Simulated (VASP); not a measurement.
# PbO: convergence, band structure

PbO, P4/nmm (no. 129), 4 atoms in the cell. PBEsol; PAW potentials Pb_d, O (PBE set). VASP 6.6.1.

Wanted: band energies at the path's corners within 0.02 eV; smallest gap over path and mesh within 0.01 eV.

What the run is for: bands; Route: KPOINTS_OPT.

Band energies at the path's corners: the two highest filled and two next bands alone, counted from the valence top.

POSCAR:
```
PbO
1.0
    3.9900000000      0.0000000000      0.0000000000
    0.0000000000      3.9900000000      0.0000000000
    0.0000000000      0.0000000000      5.0100000000
Pb O
2 2
Direct
    0.5000000000      0.0000000000      0.7600000000
    0.0000000000      0.5000000000      0.2400000000
    0.5000000000      0.5000000000      0.0000000000
    0.0000000000      0.0000000000      0.0000000000
```

The series start from Plane-wave cutoff (eV): 460; k-point mesh: 5 × 5 × 4; Electronic threshold (eV): 1e-6; Precision mode (PREC): Accurate; Bands in all (NBANDS): 34; Aspherical gradient terms in the spheres (LASPH): yes. Each series keeps the choices made before it, and each single choice may use up half of a tolerance.

## Plane-wave cutoff (eV)

| Plane-wave cutoff (eV) | Band energies at the path's corners, largest deviation (eV) | Smallest gap over path and mesh (eV) | Time (s) |
|---|---|---|---|
| 320 | 0.032 | 1.106 | 29 |
| 400 | 0.009 | 1.095 | 51 |
| 460 | 0.001 | 1.093 | 54 |
| 520 | 0.001 | 1.093 | 78 |
| 640 (reference) | 0.000 | 1.094 | 94 |

## k-point mesh

| k-point mesh | Band energies at the path's corners, largest deviation (eV) | Smallest gap over path and mesh (eV) | Time (s) |
|---|---|---|---|
| 2 × 2 × 2 | 0.036 | 1.075 | 44 |
| 3 × 3 × 2 | 0.009 | 1.105 | 46 |
| 3 × 3 × 3 | 0.009 | 1.104 | 45 |
| 4 × 4 × 3 | 0.003 | 1.095 | 50 |
| 5 × 5 × 4 | 0.000 | 1.095 | 51 |
| 6 × 6 × 5 | 0.000 | 1.095 | 64 |
| 7 × 7 × 6 (reference) | 0.000 | 1.095 | 67 |

## Electronic threshold (eV)

| Electronic threshold (eV) | Band energies at the path's corners, largest deviation (eV) | Smallest gap over path and mesh (eV) | Time (s) |
|---|---|---|---|
| 0.001 | 0.004 | 1.096 | 19 |
| 0.0001 | 0.001 | 1.097 | 22 |
| 1e-5 | 0.000 | 1.097 | 23 |
| 1e-6 | 0.000 | 1.097 | 26 |
| 1e-7 (reference) | 0.000 | 1.097 | 29 |

## Precision mode (PREC)

| Precision mode (PREC) | Band energies at the path's corners, largest deviation (eV) | Smallest gap over path and mesh (eV) | Time (s) |
|---|---|---|---|
| SingleN | 0.003 | 1.098 | 15 |
| Normal | 0.000 | 1.095 | 15 |
| Accurate (reference) | 0.000 | 1.096 | 19 |

## Bands in all (NBANDS)

| Bands in all (NBANDS) | Band energies at the path's corners, largest deviation (eV) | Smallest gap over path and mesh (eV) | Time (s) |
|---|---|---|---|
| 22 | 0.011 | 1.093 | 10 |
| 23 | 0.006 | 1.095 | 9.8 |
| 24 | 0.001 | 1.098 | 11 |
| 26 | 0.002 | 1.097 | 11 |
| 34 | 0.002 | 1.098 | 15 |
| 44 (reference) | 0.000 | 1.099 | 17 |

## Aspherical gradient terms in the spheres (LASPH)

| Aspherical gradient terms in the spheres (LASPH) | Band energies at the path's corners, largest deviation (eV) | Smallest gap over path and mesh (eV) | Time (s) |
|---|---|---|---|
| no | 0.002 | 1.093 | 9.2 |
| yes (reference) | 0.000 | 1.095 | 9.8 |

## Question

The rows run from the loosest to the tightest. For each series: choose the loosest value from which every tighter one stays within half of the tolerance.

## Answer

- Plane-wave cutoff (eV): 400
- k-point mesh: 4 × 4 × 3
- Electronic threshold (eV): 0.001
- Precision mode (PREC): SingleN
- Bands in all (NBANDS): 23
- Aspherical gradient terms in the spheres (LASPH): no

- Bands in all (NBANDS): all of these runs have EDIFF = 0.001, as chosen above, so part of the differences may be unfinished self-consistency or another electronic state.

## All choices together

| Input | Band energies at the path's corners, largest deviation (eV) | Smallest gap over path and mesh (eV) |
|---|---|---|
| the program's defaults (naive) | 0.006 | 1.094 |
| chosen settings | 0.013 | 1.093 |
| reference settings throughout | 0.000 | 1.093 |

The tolerance is met.

## The input

INCAR:
```
SYSTEM = PbO
GGA      = PS             ! functional
ISMEAR   = 0              ! smearing method
SIGMA    = 0.03           ! smearing width, eV
LWAVE    = .FALSE.        ! write WAVECAR
LCHARG   = .FALSE.        ! write CHGCAR
NBANDS   = 23             ! bands
PREC     = SingleN        ! precision mode
LASPH    = .FALSE.        ! aspherical terms in the spheres
LREAL    = .FALSE.        ! projectors in reciprocal space
ALGO     = Normal         ! electronic algorithm
EDIFF    = 0.001          ! SCF threshold, eV
NELM     = 120            ! most SCF steps
GGA_COMPAT= .FALSE.      
ENCUT    = 400            ! plane-wave cutoff, eV
EFERMI   = MIDGAP        
```

KPOINTS:
```
Automatic mesh
0
Gamma
  4 4 3
  0 0 0
```

KPOINTS_OPT:
```
path GXMGZRAZ,XR,MA
5
line-mode
reciprocal
 0.0000000000  0.0000000000  0.0000000000  G
 0.0000000000  0.5000000000  0.0000000000  X

 0.0000000000  0.5000000000  0.0000000000  X
 0.5000000000  0.5000000000  0.0000000000  M

 0.5000000000  0.5000000000  0.0000000000  M
 0.0000000000  0.0000000000  0.0000000000  G

 0.0000000000  0.0000000000  0.0000000000  G
 0.0000000000  0.0000000000  0.5000000000  Z

 0.0000000000  0.0000000000  0.5000000000  Z
 0.0000000000  0.5000000000  0.5000000000  R

 0.0000000000  0.5000000000  0.5000000000  R
 0.5000000000  0.5000000000  0.5000000000  A

 0.5000000000  0.5000000000  0.5000000000  A
 0.0000000000  0.0000000000  0.5000000000  Z

 0.0000000000  0.5000000000  0.0000000000  X
 0.0000000000  0.5000000000  0.5000000000  R

 0.5000000000  0.5000000000  0.0000000000  M
 0.5000000000  0.5000000000  0.5000000000  A
```

Commands:
```
cat potpaw_PBE.64/Pb_d/POTCAR potpaw_PBE.64/O/POTCAR > POTCAR
mpirun -np 1 vasp_std > vasp.out
```

The naive input happens to agree within the tolerance here, in 24 s.

Limits: PBEsol gaps are mostly well below measured ones; spin-orbit coupling is off, though it shifts bands of the heavy elements by a tenth of an eV or more; 5 points a segment give these numbers, but are too few to draw the bands.

The chosen input took VASP 6.6.1 9.2 s on 1 core (Intel Xeon 6975P-C (Granite Rapids)), a shared host.

## An input that fails: mixing far too strong

It ends without the result that was asked for.

Changes against the starting input:
```
- NELM = 120
+ NELM = 95
+ IMIX = 1
+ AMIX = 1.5
+ BMIX = 0.0001
```
